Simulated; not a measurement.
Input

```yaml
crystal:
  lattice:
    - [-1.5987638107, 1.5987638107, 1.5987638107]
    - [1.5987638107, -1.5987638107, 1.5987638107]
    - [1.5987638107, 1.5987638107, -1.5987638107]
  atoms:
    - { symbol: W, position: [0.0, 0.0, 0.0] }
hamiltonian:
  xc: rpbe
  pseudopotentials:
    kind: paw
    paw:
      W: "pseudopotentials/W.paw"
basis:
  ecutwfc: 420
  fft_grid_basis: typed
kpoints:
  mp_grid: { grid: [23, 23, 23], shift: [0, 0, 0] }
magnetization:
  spin_polarized: false
scf:
  occupations: { method: fermi_dirac, width: 0.1 }
```

and its output:

```
Engine: dft, x86_64-unknown-linux-gnu
Pseudopotentials: kind: paw
Pseudopotential: W, paw, valence charge 14, recommended cutoff 420 eV (normal) 
Functional definition: RPBE
  parameter kappa = 0.804
  parameter beta = 0.06672455060314922
  exchange = rpbe_x(kappa = kappa, mu = beta*pi^2/3)
  correlation = pbe_c(beta = beta)
Crystal: 1 atoms, lattice volume = 16.346 Å³
Basis set: ecut = 420 eV, 321 PW (Γ)
Bands: 11, of which v1, the nominal top of the filled ones, is band 7 counted from 1 (6 counted from 0)
Symmetry: 48 space group operations
Space group: Im-3m (ITA 229), of the structure as read, at distance tolerance 2.5e-5 Å
k-points: 364 of 12167
Non-local potential: W, projectors of the file, l = 0: 3, l = 1: 2, l = 2: 2, l = 3: 1
PAW form: soft (Blöchl's): semilocal exchange-correlation on the pseudo side does not see the compensation charge
PAW frozen core: W, regenerated for the run's functional, and the local potential with it (the file was generated under x = pbe(κ = 0.804, μ = 0.2195149727645171), c = pbe(β = 0.06672455060314922))
PAW one-centre angular grid: W, 590 points (default); XC on 64 Gauss nodes
Initial density: superposition of atomic densities (neutral atoms: chi_scale 0, normalization atom), corrected by the library's trained network
Initial wavefunctions: pseudopotential atomic-orbital guess
Functional: x = rpbe, c = pbe(β = 0.06672455060314922)
SCF iter   1: F=—  HF=-10397.565466 eV  |F-HF|=—  |Δ(HF+E_count)|=         —  Δρ=2.19e-3  dr2=2.68e-4  ethr=1.77e-3  ⟨swp⟩=5.0  Hψ=21032  notcnv=0
SCF iter   2: F=—  HF=-10397.565284 eV  |F-HF|=—  |Δ(HF+E_count)|=   1.82e-4  Δρ=1.09e-3  dr2=6.05e-5  ethr=1.91e-6  ⟨swp⟩=2.3  Hψ=8603  notcnv=0
SCF iter   3: F=—  HF=-10397.565308 eV  |F-HF|=—  |Δ(HF+E_count)|=   2.42e-5  Δρ=1.15e-4  dr2=1.42e-6  ethr=4.32e-7  ⟨swp⟩=2.3  Hψ=6379  notcnv=0
SCF iter   4: F=—  HF=-10397.565308 eV  |F-HF|=—  |Δ(HF+E_count)|=   1.58e-7  Δρ=8.01e-5  dr2=7.95e-7  ethr=1.01e-8  ⟨swp⟩=2.0  Hψ=6602  notcnv=0
SCF iter   5: F=—  HF=-10397.565308 eV  |F-HF|=—  |Δ(HF+E_count)|=   3.16e-7  Δρ=2.88e-5  dr2=1.02e-7  ethr=5.68e-9  ⟨swp⟩=2.9  Hψ=6413  notcnv=0
SCF iter   6: F=-10397.565308 eV  HF=-10397.565308 eV  |F-HF|=2.82e-9  |Δ(HF+E_count)|=   4.51e-8  Δρ=5.41e-6  dr2=3.55e-9  ethr=7.14e-10  ⟨swp⟩=2.0  Hψ=8015  notcnv=0
SCF 1 converged in 6 iterations: F = -10397.565308 eV  dr2 = 3.55e-9
SCF converged after 6 iterations
Free energy (F): -10397.565308 eV
Harris-Foulkes:  -10397.565308 eV  (|F-HF|=2.82e-9)
Internal energy: -10397.551168 eV  (E = F + TS)
E sigma→0 (E₀):  -10397.558238 eV
Entropy (-TS):   -0.014139 eV (-14.139 meV/atom)
Fermi energy:    21.922370 eV
--- Per-component energies (eV) ---
  E_band       = -90.904451
  E_kinetic    = 448.943847
  E_local      = -619.064037  (includes V_loc(G=0)·N_el)
  E_nonlocal   = -0.611681
  E_hartree    = 221.026618
  E_xc         = -266.958280
  E_vxc        = -238.240511  (∫ρ·V_xc dr)
  E_paw        = -8574.766658  (= ΣΔE_a)
  E_vpaw       = -123.983572  (= ΣTr[D̂ρ^β])
  E_aug_tail   = -0.000059  (compensation charges beyond the density's cutoff)
  E_ewald      = -1606.103344
  E_core_change = -0.017574  (= ΣΔE_core)
  E_smearing   = -0.014139  (= −TS)
  E_closure    = 0.000000  (closes the sum)
  Σ components = -10397.565308   (vs F -10397.565308, Δ=0.00e0)
```

Cost: a run of the calculation behind this took 0.54 s (wall time) on 4 threads (processor not recorded). The program was a development build.
